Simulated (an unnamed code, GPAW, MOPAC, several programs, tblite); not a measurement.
Many methods on one cell: SnS2 (1T monolayer)

SnS2 as a 1T monolayer, relaxed with r2SCAN in the unnamed code, was computed with several methods. The sheet's in-plane cell has a = 3.671 Å, b = 3.671 Å (γ = 120.0°), and its outermost atoms lie 2.92 Å apart along the normal. Sn has 6 S at 2.57 Å; S has 3 Sn at 2.57 Å. Values at 0 K without nuclear motion; spin polarisation is off, and the phase may be a hypothetical one.

```yaml
crystal:
  lattice:
    - [3.67058, 0.00000, 0.00000]
    - [-1.83529, 3.17882, 0.00000]
    - [0.00000, 0.00000, 29.68792]
  atoms:
    - { symbol: Sn, position: [0.00000, 0.00000, 0.30315] }
    - { symbol: S, position: [0.33333, 0.66667, 0.35239] }
    - { symbol: S, position: [0.66667, 0.33333, 0.25392] }
```
Periodic in the plane only; c spans the vacuum.

Gaps and times are for a single point on this cell. Times are rough, from shared hosts (Arm Neoverse V1), and each method has its own mesh and cell size. PM6 (MOPAC), PM7 (MOPAC), GFN1-xTB (tblite), GFN2-xTB (tblite) treat a cluster of cells at its zone centre, which samples few k points: where these miss a band edge, the gap comes out too large for that reason alone. Gaps from k meshes are read at a limited set of points (mesh, symmetry points, PBE's band edges), so each method's own least gap may be somewhat smaller. xTB and the PM methods were fitted mostly to molecules, and can miss a solid's gap by electronvolts. Minimal bases can be far off for gaps. GLLB-SC's gap includes the derivative discontinuity. d marks a direct gap, i an indirect one (no mark: not told apart).

| method | kind | gap (eV) | atoms computed | processor time |
| --- | --- | --- | --- | --- |
| PM7 (MOPAC) | semi-empirical | 6.70 | 27 | – |
| GFN1-xTB (tblite) | tight binding | 2.01 | 27 | – |
| GFN2-xTB (tblite) | tight binding | 1.21 | 27 | – |
| PM6 (MOPAC) | semi-empirical | 6.54 | 27 | – |
| light PBE (260 eV and a coarse mesh) | light plane-wave | 1.63 i | 3 | 3.1 s |
| PBE/single zeta (GPAW) | small basis | 2.08 i | 3 | – |
| PBE | semilocal | 1.64 i | 3 | 11 s |
| r2SCAN | semilocal | 1.97 i | 3 | 30 s |
| GLLB-SC (GPAW) | model potential | 2.92 | 3 | – |

Against r2SCAN (1.97 eV) and with closed or daggered gaps left aside, the nearest gap at the points sampled is that of GFN1-xTB (tblite) (+0.04 eV) and the farthest that of PM7 (MOPAC) (+4.73 eV). r2SCAN is only a yardstick of convenience: semilocal gaps usually lie below measured ones, which GLLB-SC and hybrids aim to mend.

No spin-orbit coupling is included; it can move band edges with weight on the heavy atoms by tenths of an eV.
